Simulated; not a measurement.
# YNi2P2: energy against volume

This session on YNi2P2 sets out to follow energy and moments against volume.

The COD entry's cell or inner coordinates are ideal or old and differ from later refinements, so a difference from it is no clean test against experiment.

Computed with an electronic-structure code (DFT PBE, scalar-relativistic, plane waves, PAW, unless a step's input says otherwise).

## Step 1: The system as given

It takes space group I4/mmm (No. 139, tetragonal). Conventional cell: a = 3.859 Å, b = 3.859 Å, c = 9.332 Å, α = 90.00°, β = 90.00°, γ = 90.00°. Around Y (site symmetry 4/mmm) lie 8 P at 2.97 Å and 8 Ni at 3.03 Å. Around Ni (site symmetry -4m2) lie 4 P at 2.25 Å. P (site symmetry 4mm) has 4 Ni at 2.25 Å and 1 P at 2.33 Å and 4 Y at 2.97 Å as nearest neighbours.

Coordinates:

```xyz
5
Lattice="-1.9295 1.9295 4.6660 1.9295 -1.9295 4.6660 1.9295 1.9295 -4.6660" Properties=species:S:1:pos:R:3 pbc="T T T"
Y     0.0000    0.0000    0.0000
Ni    0.0000    1.9295    2.3330
Ni    1.9295    0.0000    2.3330
P     0.0000    0.0000    3.4995
P     0.0000    0.0000    5.8325
```

The structure comes from the Crystallography Open Database; it is used as listed.

## Step 2: The base run, which the others are set against

Contents of input.yaml:

```yaml
crystal:
  lattice:
    - [-1.9295, 1.9295, 4.666]
    - [1.9295, -1.9295, 4.666]
    - [1.9295, 1.9295, -4.666]
  atoms:
    - { symbol: "Y", position: [0.0, 0.0, 0.0] }
    - { symbol: Ni, position: [0.75, 0.25, 0.5] }
    - { symbol: Ni, position: [0.25, 0.75, 0.5] }
    - { symbol: P, position: [0.375, 0.375, 0.0] }
    - { symbol: P, position: [0.625, 0.625, 0.0] }
basis:
  ecutwfc: 420
kpoints:
  mp_grid: { grid: [14, 14, 14] }
hamiltonian:
  xc: pbe
scf:
  occupations: { method: gaussian, width: 0.1 }
output:
  forces: true
  stress: true
  eigenvalues: true
  populations: true
```

Its results, from an earlier run: -3408.9239 eV/atom at zero smearing, pressure 3.31 GPa, largest force 0.302 eV/Å, no gap on the mesh, in 7 SCF cycles and 39 s.

## Step 3: V/V0 = 1.06, start: large parallel starting moments

Contents of input.yaml:

```yaml
crystal:
  lattice:
    - [-1.9673429409, 1.9673429409, 4.7575134294]
    - [1.9673429409, -1.9673429409, 4.7575134294]
    - [1.9673429409, 1.9673429409, -4.7575134294]
  atoms:
    - { symbol: "Y", position: [0.0, 0.0, 0.0] }
    - { symbol: Ni, position: [0.75, 0.25, 0.5], spin: 3.5 }
    - { symbol: Ni, position: [0.25, 0.75, 0.5], spin: 3.5 }
    - { symbol: P, position: [0.375, 0.375, 0.0] }
    - { symbol: P, position: [0.625, 0.625, 0.0] }
basis:
  ecutwfc: 420
kpoints:
  mp_grid: { grid: [14, 14, 14] }
hamiltonian:
  xc: pbe
scf:
  occupations: { method: gaussian, width: 0.1 }
  lower_state_search: "off"
output:
  forces: true
  stress: true
  eigenvalues: true
  populations: true
magnetization:
  spin_polarized: true
```

Run with:

```bash
$ dft run input.yaml --threads 1 --pin off --max-ram 2560MiB --backend cpu --events-out ev --progress --plain --runs-dir out
```

## Step 4: V/V0 = 1.12, start: large parallel starting moments

input.yaml: that of step 3 with these lines changed.

```diff
@@ -2,5 +2,5 @@
   lattice:
-    - [-1.9673429409, 1.9673429409, 4.7575134294]
-    - [1.9673429409, -1.9673429409, 4.7575134294]
-    - [1.9673429409, 1.9673429409, -4.7575134294]
+    - [-2.0037834739, 2.0037834739, 4.8456354958]
+    - [2.0037834739, -2.0037834739, 4.8456354958]
+    - [2.0037834739, 2.0037834739, -4.8456354958]
   atoms:
```

## Step 5: V/V0 = 1.2, start: large parallel starting moments

input.yaml: that of step 4 with these lines changed.

```diff
@@ -2,5 +2,5 @@
   lattice:
-    - [-2.0037834739, 2.0037834739, 4.8456354958]
-    - [2.0037834739, -2.0037834739, 4.8456354958]
-    - [2.0037834739, 2.0037834739, -4.8456354958]
+    - [-2.0503997092, 2.0503997092, 4.9583648838]
+    - [2.0503997092, -2.0503997092, 4.9583648838]
+    - [2.0503997092, 2.0503997092, -4.9583648838]
   atoms:
```

## Step 6: V/V0 = 1.3, start: large parallel starting moments

input.yaml: that of step 5 with these lines changed.

```diff
@@ -2,5 +2,5 @@
   lattice:
-    - [-2.0503997092, 2.0503997092, 4.9583648838]
-    - [2.0503997092, -2.0503997092, 4.9583648838]
-    - [2.0503997092, 2.0503997092, -4.9583648838]
+    - [-2.1058425679, 2.1058425679, 5.0924391924]
+    - [2.1058425679, -2.1058425679, 5.0924391924]
+    - [2.1058425679, 2.1058425679, -5.0924391924]
   atoms:
```

(Steps that only read results are left out.)

**Question.** What does this series show? Wanted: lowest point, start “large parallel starting moments”.

As calculated:

| quantity | value |
| --- | --- |
| lowest point, start “large parallel starting moments” | V/V0 = 1.06 |

**Reading.** For the start “large parallel starting moments” the lowest point lies at V/V0 = 1.06, the smallest volume tried; all points are expanded cells, and the minimum lies below them. From this start no run keeps a moment; that shows where this start leads, and other orders were not tried at these volumes. The listed cell is far from this method's equilibrium (3.3 GPa, forces up to 0.30 eV/Å), so its values are not those of the relaxed crystal.

Cost: 5 of the runs behind this (PBE single point; inputs of 5 atoms) needed 39 s to 4.1 min of wall time each (median 3.7 min), on one thread of Arm Neoverse V1. The hosts were shared, and the program was a development build.
